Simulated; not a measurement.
Elements on the sites of an ideal hcp lattice, at a guessed lattice constant:

```xyz
12
Lattice="4.2380 2.4468 0.0000 0.0000 4.8936 4.5205 4.2380 -2.4468 4.5205" Properties=species:S:1:pos:R:3 pbc="T T T"
Ti    4.2380   -0.8156    5.6506
Ti    2.8253    1.6312    5.6506
Ti    5.6507    1.6312    5.6506
Cr    1.4127    4.0780    5.6506
Cr    4.2380    4.0780    5.6506
Cr    5.6506    3.2624    3.3904
Ta    2.8253    1.6312    1.1301
Ta    4.2380    5.7091    3.3904
Ta    2.8253    3.2624    3.3904
Re    7.0633    0.8156    3.3904
Re    5.6506    3.2624    7.9109
Re    4.2380    0.8156    3.3904
```

Cell and atoms were relaxed without symmetry on coarser meshes and computed once more. Level of theory: DFT PBEsol, scalar-relativistic, plane waves, PAW.

Plane waves to 420 eV, a k mesh through Γ of 8×6×6 on the computed 12-atom cell and Gaussian smearing (0.10 eV); no spin polarisation.

The relaxation ran on 3×2×2 (shifted) k points with a smearing of 0.1 eV, from sites shaken by 0.02 Å.

Problem. What does the relaxation give?

Solution. A volume of 14.74 Å³/atom and no gap on the mesh. It lies 0.12 eV/atom below the elements' standard states (static lattices, no corrections for gases). The atoms leave their sites by 0.37 Å (root mean square) and 0.45 Å at most, and the cell stretches by up to 10.7 % at fixed volume, so the lattice hasn't survived.

```yaml
crystal:
  lattice:
    - [4.61855, 2.25199, -0.03610]
    - [0.01801, 4.40609, 4.31980]
    - [4.55007, -2.20008, 4.33347]
  atoms:
    - { symbol: Ti, position: [0.00812, 0.23911, 0.00558] }
    - { symbol: Ti, position: [0.00946, 0.58979, 0.64961] }
    - { symbol: Ti, position: [0.51149, 0.41617, 0.81502] }
    - { symbol: Cr, position: [0.98799, 0.91942, 0.34268] }
    - { symbol: Cr, position: [0.51272, 0.75217, 0.49913] }
    - { symbol: Cr, position: [0.98741, 0.41758, 0.34184] }
    - { symbol: Ta, position: [0.47891, 0.08381, 0.18142] }
    - { symbol: Ta, position: [0.00495, 0.75059, 0.00518] }
    - { symbol: Ta, position: [0.48528, 0.58571, 0.17811] }
    - { symbol: Re, position: [0.00396, 0.08156, 0.65980] }
    - { symbol: Re, position: [0.50305, 0.91480, 0.82673] }
    - { symbol: Re, position: [0.51021, 0.24810, 0.50056] }
```

The final mesh leaves forces up to 0.21 eV/Å and stresses up to 1.7 GPa: the relaxation ran on a coarser mesh, so the cell's shape, its bonds and its energy belong partly to that mesh.

Spin-orbit coupling is left out, which matters for the bands of heavy elements. Spin polarisation was left out, and a magnetic state may lie lower.

Cost: 2 runs of about 23 core-minutes in all (earlier runs that led there not counted), on Arm Neoverse V2 (shared hosts).